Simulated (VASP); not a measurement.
Runs of VASP 6.6.1 on CdO. Symmetry: P6_3mc, No. 186, hexagonal system. The conventional cell has a = 3.601 Å, b = 3.601 Å, c = 5.587 Å, α = 90.00°, β = 90.00°, γ = 120.00°. Cd (site symmetry 3m) is surrounded by 4 O at 2.16 to 2.19 Å. Around O (site symmetry 3m) lie 4 Cd at 2.16 to 2.19 Å. Measurements of this composition are mostly on another form, of space group No. 225.

```csv
task,level,potentials or basis,cell,k mesh,cutoff (eV),grid for exact exchange (PRECFOCK),exchange at q = 0,screening parameter,gap on the mesh (eV),pressure (GPa),largest force (eV/Å)
single point,PBE0,"VASP PAW PBE potentials, release 64 (Cd, O)","P6_3mc, 15.69 Å³/atom",6 × 6 × 4,520,Fast,truncated,-,(a),5.8,0.02
single point,HSE06,"VASP PAW PBE potentials, release 64 (Cd, O)","P6_3mc, 15.69 Å³/atom",6 × 6 × 4,520,Fast,-,0.2 1/A,1.12,6.0,0.02
single point,TB-mBJ,"VASP PAW PBE potentials, release 64 (Cd, O)","P6_3mc, 15.69 Å³/atom",8 × 8 × 5,520,-,-,-,1.56,-,-
relaxation of cell and atoms,LDA,"VASP PAW LDA potentials, release 64 (Cd, O)",relaxed,8 × 8 × 5,600,-,-,-,(b),0.0,-
```

Alike in all rows: no spin polarisation; smearing fermi-dirac 0.05 eV.

Problem. Estimate the missing entries.

Solution. (a) 1.75; (b) none.

Caveats: the PAW data sets were made with another functional, which shifts forces and pressure a little (some runs).

A k mesh can miss the band edges, and the runs leave out spin-orbit coupling on Cd.

Wall times with 4 atoms in the input: LDA cell relaxation, 2.4 min; TB-mBJ single point, 3.4 min; PBE0 single point, 44 min; HSE06 single point, 45 min. They ran on one MPI rank of AMD EPYC 9R45 (Zen 5). Launch command: `mpirun -np 1 vasp_std > vasp.out`. Each time covers all that its run computed. The hosts were shared with other jobs.
